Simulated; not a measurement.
All numbers below come from an electronic-structure code, DFT PBE, scalar-relativistic, plane waves, PAW. All cells share a 420 eV cutoff and Γ-centred k meshes spaced about 0.3 Å⁻¹ or finer (0.25 for metals, 2π included). Collinear spin where magnetic atoms keep a moment.

Relaxed structures of Be2RuS4, with energies over the first row. Coordination counts S atoms around Be and Ru (those within 1.25 times the shortest such distance or 1.15 times the sum of covalent radii, 1.27 where that leaves under three).

| # | form | sites | V (Å³/atom) | coordination | ΔE (meV/atom) | moments |
| --- | --- | --- | --- | --- | --- | --- |
| 1 | R-3m | Be 6c; Ru 3a; S 6c, 6c | 19.4 | Be 4, Ru 6 | 0 | no moments |
| 2 | R-3m | Be 6c; Ru 3b; S 9e, 3a | 15.9 | Be 4, Ru 6 | 468 | no moments |

A further structure, relaxed alike (ferromagnetic moments up to 0.7 μB):

```xyz
7
Lattice="3.3312 -4.8172 0.0000 3.3312 4.8172 0.0000 0.0000 0.0000 3.2589" Properties=species:S:1:pos:R:3 pbc="T T T"
Be    1.6656   -2.4086    1.6294
Be    1.6656    2.4086    1.6294
Ru    0.0000    0.0000    0.0000
S     3.3312    2.4494    0.0000
S     3.3312   -2.4494    0.0000
S     1.7068    0.0000    1.6294
S     4.9557    0.0000    1.6294
```

Q: Place it among the others.

A: It falls between rows 1 and 2, 310 meV/atom above row 1, with space group Cmmm (No. 65) and 14.9 Å³/atom. Counting S atoms around Be and Ru, this cell has Be 6, Ru 6 and row 1 has Be 4, Ru 6. Around Be lie 6 S at 2.33–2.41 Å; around Ru lie 6 S at 2.36–2.37 Å; around S on a site of symmetry m2m lie 4 Be at 2.33 Å and 1 Ru at 2.37 Å; around S on a site of symmetry 2mm lie 2 Ru at 2.36 Å and 2 Be at 2.41 Å.

Weakly bound directions are ill-defined at this level, which has no dispersion term (R-3m at 19.4 Å³/atom), and this can change margins and order among such cells. The magnetic state reached may not be the lowest. With atoms moved at random, row 1 came back. Row 2 and the further cell had no clear such test and can be saddle points. Some candidate types were left out of the draw beforehand, so a known form may be missing.

Timing: 3 of the runs behind this (PBE cell relaxation; inputs of 7 atoms) took 13 to 88 s of wall time each, on one thread of AMD EPYC 9R45 (Zen 5). Launch command: `dft run input.yaml --threads 1 --pin off --max-ram 2560MiB --backend cpu --events-out ev --progress --plain --runs-dir out`. The hosts were shared, so the times are rough. The program was a development build.
